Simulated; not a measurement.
All numbers below come from DFT PBE, scalar-relativistic, plane waves, PAW. All cells share a 420 eV cutoff and Γ-centred k meshes spaced at most about 0.3 Å⁻¹ (about 0.25 or finer for metals, 2π included). No spin polarisation.

Temperature and zero-point effects are left out.

Two relaxed structures of Be3TeO2:

A.

```xyz
6
Lattice="3.7279 0.0000 0.0000 0.0000 3.7279 0.0000 0.0000 0.0000 6.1756" Properties=species:S:1:pos:R:3 pbc="T T T"
Be    1.8639    0.0000    4.3575
Be    0.0000    1.8639    4.3575
Be    0.0000    0.0000    6.0434
Te    0.0000    0.0000    2.7900
O     1.8639    0.0000    5.7957
O     0.0000    1.8639    5.7957
```

B.

```xyz
6
Lattice="5.3355 0.0000 0.0000 0.0000 5.3355 0.0000 0.0000 0.0000 5.5358" Properties=species:S:1:pos:R:3 pbc="T T T"
Be    2.6677    2.6677    1.3899
Be    2.6677    2.6677    4.1459
Be    0.0000    0.0000    0.0000
Te    0.0000    0.0000    2.7679
O     2.6677    2.6677    0.0000
O     2.6677    2.6677    2.7679
```

Question: Which would you expect to be lower, and how large is the difference?

Answer: A is lower, by 251 meV/atom. A has space group P4mm (No. 99), 14.3 Å³/atom and no gap on its mesh; B has space group P4/mmm (No. 123), 26.3 Å³/atom and no gap. Counting O or Te atoms around Be (for each partner element, those within 1.25 times its shortest distance or 1.15 times the sum of covalent radii, where it is the nearest in units of that sum or under 1.3; a plus sign parts groups by distance over the sum of covalent radii; the shortest distance is added where it exceeds 1.18 times the sum of covalent radii; a slash parts the counts of unlike sites), A has Be 1+2/6 and B has Be 2/2 from 2.8 Å. In A, around Be on a site of symmetry 2mm lie 1 O at 1.44 Å and 2 Te at 2.44 Å; Te is surrounded by 4 Be at 2.44 Å; around O lie 1 Be at 1.44 Å and 2 Be at 1.88 Å; 1 more site not described. In B, Be on a site of symmetry 4mm has 2 O at 1.38–1.39 Å; Te has 2 Be at 2.77 Å; around O on its first site lie 2 Be at 1.39 Å; 2 more sites not described. Both come from invented guesses. The lowest form computed isn't among them: it has space group P6/mmm (No. 191), 24.3 Å³/atom and lies 0.42 eV/atom below the best shown.

No dispersion correction is applied, so the spacing and binding between layers, chains or molecules are poorly described (P4/mmm), and this can change margins and order among such cells. These runs have no spin–orbit coupling, which can matter for Te. Cells relaxed within their symmetry can be saddle points. Some structure types and database cells were kept out of the candidates from the start, so a known form may be missing.
